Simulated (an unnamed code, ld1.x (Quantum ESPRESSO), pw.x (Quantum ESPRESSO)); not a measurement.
Hf (Z = 72): does the ultrasoft potential hold in the solid?

ld1.x (Quantum ESPRESSO) 7.5 input, shortened:

```
&input
   title='Hf', zed=72., rel=1, dft='PBE', iswitch=3,
   config='[Xe] 4f14 5d2 6s2 6p0'
 /
 &inputp
   pseudotype=3, tm=.true., lloc=-1, rcloc=2.25,
   nlcc=.false.,
   which_augfun='PSQ', rmatch_augfun_nc=.true.
 /
6
6S  1  0   2.00   0.00  2.65  2.80  0.0
6S  1  0   0.00   0.85  2.65  2.80  0.0
6P  2  1   0.00   0.00  2.40  3.25  0.0
6P  2  1   0.00   0.85  2.40  3.25  0.0
5D  3  2   2.00   0.00  1.60  1.90  0.0
5D  3  2   0.00   0.75  1.60  1.90  0.0
 &test
   configts(1)='5d2 6s2 6p0'
 /
```

Atomic tests: cutoffs needed: 21 Ry and 30 Ry (the cutoffs (Ry, on a coarse ladder) from which the occupation-weighted sum of valence levels, in a spherical-Bessel basis at the reference potential, stays within 10 and 1 mRy of its value at 400 Ry); ghost test: ghost state, extra bound levels that the all-electron valence spectrum of the same l lacks: s at -4.1 eV; a true bound ghost makes a file unfit for plane-wave use (spherical-Bessel basis up to 400 Ry, 20 bohr box); largest excitation error: +290 meV (all-electron minus pseudo) for 5d1 6s0 6p0, out of 7 test configurations.

Crystal test: bcc Hf in pw.x 7.5, no spin, 13³ k-points, Fermi–Dirac smearing 0.01 Ry, cutoffs 40/320 Ry. The lattice is a test structure that the element need not adopt, and mesh and smearing are coarse.

pw.x input:

```
&control
  calculation='scf', prefix='x', pseudo_dir='./', outdir='./tmp', tstress=.true., disk_io='none'
/
&system
  ibrav=0, nat=1, ntyp=1, ecutwfc=40, ecutrho=320, nbnd=9,
  occupations='smearing', smearing='fd', degauss=0.01
/
&electrons
  conv_thr=1e-09, mixing_beta=0.4, electron_maxstep=70
/
ATOMIC_SPECIES
Hf 1.0 Hf.UPF
CELL_PARAMETERS angstrom
  -1.77512067 1.77512067 1.77512067
  1.77512067 -1.77512067 1.77512067
  1.77512067 1.77512067 -1.77512067
ATOMIC_POSITIONS crystal
Hf 0.0000 0.0000 0.0000
K_POINTS automatic
13 13 13 0 0 0
```

```bash
pw.x < Hf.scf.in > Hf.scf.out
```

Problem. How does the run end?

Solution. Failed: no self-consistency to 1e-9 Ry within 70 iterations. The largest radius (3.25 bohr) exceeds half the bond length (2.90 bohr), so the spheres overlap, which is one possible source of error among others. Note: ghost state, extra bound levels that the all-electron valence spectrum of the same l lacks: s at -4.1 eV. A true bound ghost makes a file unfit for plane-wave use. The log shows:

```
Message from routine setup:
     using ibrav=0 with symmetry is DISCOURAGED, use correct ibrav instead
     lattice parameter (alat)  =       5.8102  a.u.
     unit-cell volume          =     150.9872 (a.u.)^3
     number of electrons       =         4.00
     number of Kohn-Sham states=            9
     kinetic-energy cutoff     =      40.0000  Ry
     charge density cutoff     =     320.0000  Ry
     scf convergence threshold =      1.0E-09
     Exchange-correlation= PBE
     number of k points=    84  Fermi-Dirac smearing, width (Ry)=  0.0100
     iteration #  1     ecut=    40.00 Ry     beta= 0.40
     total energy              =      -6.05349927 Ry
     estimated scf accuracy    <       0.00823059 Ry
     iteration #  2     ecut=    40.00 Ry     beta= 0.40
     total energy              =      -6.05376059 Ry
     estimated scf accuracy    <       0.00274328 Ry
     iteration #  3     ecut=    40.00 Ry     beta= 0.40
     total energy              =      -6.05399385 Ry
     estimated scf accuracy    <       0.00026723 Ry
     iteration #  4     ecut=    40.00 Ry     beta= 0.40
     total energy              =      -6.05397387 Ry
     estimated scf accuracy    <       0.00058673 Ry
     [... 62 iterations left out ...]
     iteration # 67     ecut=    40.00 Ry     beta= 0.40
     total energy              =      -6.03943749 Ry
     estimated scf accuracy    <       0.21455891 Ry
     iteration # 68     ecut=    40.00 Ry     beta= 0.40
     total energy              =      -6.05399289 Ry
     estimated scf accuracy    <       0.00020096 Ry
     iteration # 69     ecut=    40.00 Ry     beta= 0.40
     total energy              =      -6.05401737 Ry
     estimated scf accuracy    <       0.00021626 Ry
     iteration # 70     ecut=    40.00 Ry     beta= 0.40
     total energy              =      -6.05403558 Ry
     estimated scf accuracy    <       0.00018785 Ry
     convergence NOT achieved after  70 iterations: stopping
     Message from routine punch:
     Nothing written, as per user request (disk_io='none')
```
